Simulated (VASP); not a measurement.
# Settings for BN: density of states

BN, P6_3mc (no. 186), 4 atoms in the cell. PBE; PAW potentials N, B (PBE set). VASP 6.6.1.

Wanted: density of states by 0.5 eV bins within 4 %.

What the run is for: density of states.

Caution: the series after EDIFF ran at its loose choice, so their scatter is partly unfinished convergence.

POSCAR:
```
BN
1.0
    2.5539396017      0.0000000000      0.0000000000
   -1.2769698009      2.2117765748      0.0000000000
    0.0000000000      0.0000000000      4.2268550000
N B
2 2
Direct
    0.3333333333      0.6666666667      0.1252760000
    0.6666666667      0.3333333333      0.6252760000
    0.3333333333      0.6666666667      0.4997240000
    0.6666666667      0.3333333333      0.9997240000
```

The series start from Plane-wave cutoff (eV): 460; k-point mesh: 16 × 16 × 9; Energy points (NEDOS): 2001; Occupations for the DOS: ISMEAR=-5; Electronic threshold (eV): 1e-6; Precision mode (PREC): Accurate. Each series keeps the choices made before it, and each single choice may use up half of a tolerance. Times cover all steps of a run.

## Plane-wave cutoff (eV)

| Plane-wave cutoff (eV) | Density of states by 0.5 eV bins, largest deviation against the largest value | Time (s) |
|---|---|---|
| 320 | 4 % | 7.9 |
| 400 | 5.5 % | 12 |
| 460 | 0.11 % | 12 |
| 520 | 0.15 % | 14 |
| 640 (reference) | 0 % | 18 |

Chosen: 460, the loosest value from which every tighter one stays within half of the tolerance.

## k-point mesh

| k-point mesh | Density of states by 0.5 eV bins, largest deviation against the largest value |
|---|---|
| 7 × 7 × 4 | 21 % |
| 9 × 9 × 5 | 13 % |
| 11 × 11 × 6 | 10 % |
| 13 × 13 × 7 | 7.1 % |
| 16 × 16 × 9 | 3.8 % |
| 19 × 19 × 10 | 5 % |
| 24 × 24 × 13 | 1.4 % |
| 29 × 29 × 15 | 1.4 % |
| 36 × 36 × 19 (reference) | 0 % |

Chosen: 24 × 24 × 13.

## Energy points (NEDOS)

| Energy points (NEDOS) | Density of states by 0.5 eV bins, largest deviation against the largest value |
|---|---|
| 301 | 1.6 % |
| 501 | 1.8 % |
| 1001 | 0.61 % |
| 2001 | 0.5 % |
| 4001 (reference) | 0 % |

Chosen: 301.

## Occupations for the DOS

| Occupations for the DOS | Density of states by 0.5 eV bins, largest deviation against the largest value | Time (s) |
|---|---|---|
| ISMEAR=-5 | 0 % | 30 |
| ISMEAR=-4 | 0 % | 25 |
| ISMEAR=0 SIGMA=0.05 | 5.7 % | 23 |
| ISMEAR=0 SIGMA=0.1 | 5.2 % | 23 |
| ISMEAR=-15 SIGMA=0.025 | 0 % | 24 |

Chosen: ISMEAR=-5; no other choice that stays within half of the tolerance saves 30 % of the time.

## Electronic threshold (eV)

| Electronic threshold (eV) | Density of states by 0.5 eV bins, largest deviation against the largest value | Time (s) |
|---|---|---|
| 0.001 | 2.2 % | 24 |
| 0.0001 | 0.24 % | 26 |
| 1e-5 | 0 % | 24 |
| 1e-6 (reference) | 0 % | 30 |

Chosen: 0.0001.

## Precision mode (PREC)

| Precision mode (PREC) | Density of states by 0.5 eV bins, largest deviation against the largest value | Time (s) |
|---|---|---|
| Normal | 0 % | 14 |
| Accurate (reference) | 0 % | 26 |

Chosen: Normal.

## All choices together

| Input | Density of states by 0.5 eV bins, largest deviation against the largest value |
|---|---|
| the program's defaults in the DOS step but for cutoff and precision (naive) | 30 % |
| chosen settings | 1.3 % |
| reference settings throughout | 0 % |

The tolerance is met.

## The input

INCAR.step1:
```
SYSTEM = BN
GGA      = PE             ! functional
ISMEAR   = 0              ! smearing method
SIGMA    = 0.03           ! smearing width, eV
LWAVE    = .FALSE.        ! write WAVECAR
LCHARG   = .TRUE.         ! write CHGCAR
NBANDS   = 28             ! bands
PREC     = Normal         ! precision mode
LASPH    = .TRUE.         ! aspherical terms in the spheres
LREAL    = .FALSE.        ! projectors in reciprocal space
ALGO     = Normal         ! electronic algorithm
EDIFF    = 1E-4           ! SCF threshold, eV
NELM     = 120            ! most SCF steps
GGA_COMPAT= .FALSE.      
ENCUT    = 460            ! plane-wave cutoff, eV
EFERMI   = MIDGAP       
KPAR     = 2             
```

INCAR.step2, as INCAR.step1 but for:
```
- ISMEAR = 0
- SIGMA = 0.03
- LCHARG = .TRUE.
+ ISMEAR = -5
+ LCHARG = .FALSE.
+ NEDOS = 301
+ LORBIT = 11
+ EMIN = -6.8731
+ EMAX = 18.1269
+ ICHARG = 11
```

KPOINTS.step1:
```
k-points
0
Gamma
  10 10 5
```

KPOINTS.step2:
```
Automatic mesh
0
Gamma
  24 24 13
  0 0 0
```

Commands (each step's output is kept before the next begins):
```
cat potpaw_PBE.64/N/POTCAR potpaw_PBE.64/B/POTCAR > POTCAR
cp INCAR.step1 INCAR
cp KPOINTS.step1 KPOINTS
mpirun -np 2 vasp_std > vasp.out
cp INCAR.step2 INCAR
cp KPOINTS.step2 KPOINTS
mpirun -np 2 vasp_std > vasp.out
```

The chosen input took VASP 6.6.1 14 s on 2 cores (Intel Xeon 6975P-C (Granite Rapids)), a shared host.

## An input that fails: tetrahedra on too few k points

VASP's message: IBZKPT: tetrahedron method fails for NKPT<4. NKPT = 1.

k mesh: 16 × 16 × 9 becomes 1 × 1 × 1.

Changes against the starting input:
```
(step 2)
- NELM = 120
- KPAR = 2
+ NELM = 72
```
